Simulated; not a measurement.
**⁸¹Br NMR of the central transition in CaBr₂**

Cell: a computed structure from the Materials Project (it need not be an observed phase) whose atoms were relaxed with PBE, the cell held.

Space group P4_2/mnm (No. 136); a = 6.8081, c = 4.3799 Å.

| site | Wyckoff | site symmetry | x | y | z |
| --- | --- | --- | --- | --- | --- |
| Ca | 2a | m.mm | 0.0000 | 0.0000 | 0.0000 |
| Br | 4f | m.2m | 0.8023 | 0.1977 | 0.5000 |

One atom of each set is listed.

All values are calculated (DFT, r2SCAN, plane waves and PAW, scalar-relativistic, 500 eV cutoff, Γ-centred 5×5×8 k-points, Fermi–Dirac smearing 0.01 eV), not measured.

⁸¹Br has I = 3/2 and Q = 257.9 mb (Pyykkö 2018); at 35.2 T its Larmor frequency is ν₀ = 406.2 MHz. Only the quadrupole interaction is simulated: positions count from each site's isotropic chemical shift, and shift anisotropy, dipolar and J coupling are left out.

(1) What does the ⁸¹Br spectrum (static powder) show for each site?

## Answers

(1) 

```tsv
site	first shell	C_Q (MHz)	η	P_Q (MHz)	δ_QIS (ppm)	breadth (kHz)
Br	3 Ca at 2.90–2.91 Å	-70.2	0.46	72.6	-800	2234
```

δ_QIS = −(ν_Q²/30ν₀²)[I(I+1) − 3/4](1 + η²/3) × 10⁶ ppm with ν_Q = 3|C_Q|/[2I(2I−1)]; it falls as 1/B₀² in ppm, and the breadth as 1/B₀ in kHz.

At Br V_zz stands upright on the plane through its three neighbours (within 1°).

Hardware: 1 thread of Arm Neoverse N1 (aarch64; 36 cores open to the job, memory cap 3.0 GiB, no GPU), a shared host with a load of 0.9 a core. Wall time 56 s, CPU time 56 s, peak memory 0.82 GiB.
